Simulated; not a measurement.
# AlAs: the cost of one run

All numbers are computed with an electronic-structure code, driven from Python. Level of theory: DFT PBEsol, plane waves, PAW.

## 1. The structure

Symmetry: P6_3mc, No. 186, hexagonal system. The conventional cell has a = 4.002 Å, b = 4.002 Å, c = 6.578 Å, α = 90.00°, β = 90.00°, γ = 120.00°. Around Al (site symmetry 3m) lie 4 As at 2.45 to 2.46 Å. As (site symmetry 3m) has 4 Al at 2.45 to 2.46 Å as nearest neighbours.

No structure file is read: the coordinates are typed or built in the script.

## 2. The code

Input file run_eos.py:

```python
"""Bulk modulus of AlAs from an E(V) curve."""

import warnings

import dft as az
import numpy as np
from scipy.optimize import curve_fit

VECTORS = np.array([
    [4.00239, 0.0, 0.0],
    [-2.0012, 3.46617, 0.0],
    [0.0, 0.0, 6.5778],
])
SITES = [
    ("Al", (1 / 3, 2 / 3, 0.00068)),
    ("Al", (2 / 3, 1 / 3, 0.50068)),
    ("As", (1 / 3, 2 / 3, 0.37532)),
    ("As", (2 / 3, 1 / 3, 0.87532)),
]


def on_lattice(cell):
    crystal = az.Crystal(lattice=az.Lattice.of(cell))
    for symbol, position in SITES:
        crystal = crystal.atom(symbol, position)
    return crystal

def vinet(v, e0, v0, b0, b1):
    eta = (v / v0) ** (1 / 3)
    return e0 + 2 * b0 * v0 / (b1 - 1) ** 2 * (2 - (5 + 3 * b1 * (eta - 1) - 3 * eta) * np.exp(-1.5 * (b1 - 1) * (eta - 1)))


def main() -> None:
    warnings.simplefilter("ignore", az.DeckWarning)

    # scale the volume, keep shape and fractions
    volumes, energies, pressures = [], [], []
    for scale in np.linspace(0.9, 1.1, 9):
        cell = VECTORS * scale ** (1 / 3)
        calculation = (
            on_lattice(cell).calculation()
            .occupations("Fixed")  # no smearing
            .functional(az.Functional.PBESOL)
            .pseudopotentials("paw")
            .basis(500)  # cutoff of the orbital basis
            .kpoints(6, 6, 4)  # sampling of the Brillouin zone
            .stress()  # positive in compression
        )
        report = calculation.run(threads=1, pin="off").report
        volumes.append(abs(np.linalg.det(cell)) / len(SITES))
        energies.append(report["free_energy_ev"] / len(SITES))
        pressures.append(np.trace(report["stress_gpa"]) / 3)
        print(f"V = {volumes[-1]:8.4f} A^3/atom  F = {energies[-1]:.5f} eV/atom  P = {pressures[-1]:8.3f} GPa")

    guess = (min(energies), volumes[int(np.argmin(energies))], 0.5, 4.5)
    (e0, v0, b0, b1), _ = curve_fit(vinet, np.array(volumes), np.array(energies), p0=guess, maxfev=20000)
    print(f"Vinet fit: V0 = {v0:.4f} A^3/atom, B0 = {160.21766 * b0:.1f} GPa, B1 = {b1:.2f}")
    print("largest residual", round(1000 * float(np.abs(vinet(np.array(volumes), e0, v0, b0, b1) - energies).max()), 3), "meV/atom")


if __name__ == "__main__":
    main()
```

## 3. Running it

Started as:

```sh
python run_eos.py
```

Q: Estimate wall time and peak memory on 1 thread of Arm Neoverse V1, shared host.

About 43 s, with a peak of 0.44 GiB.
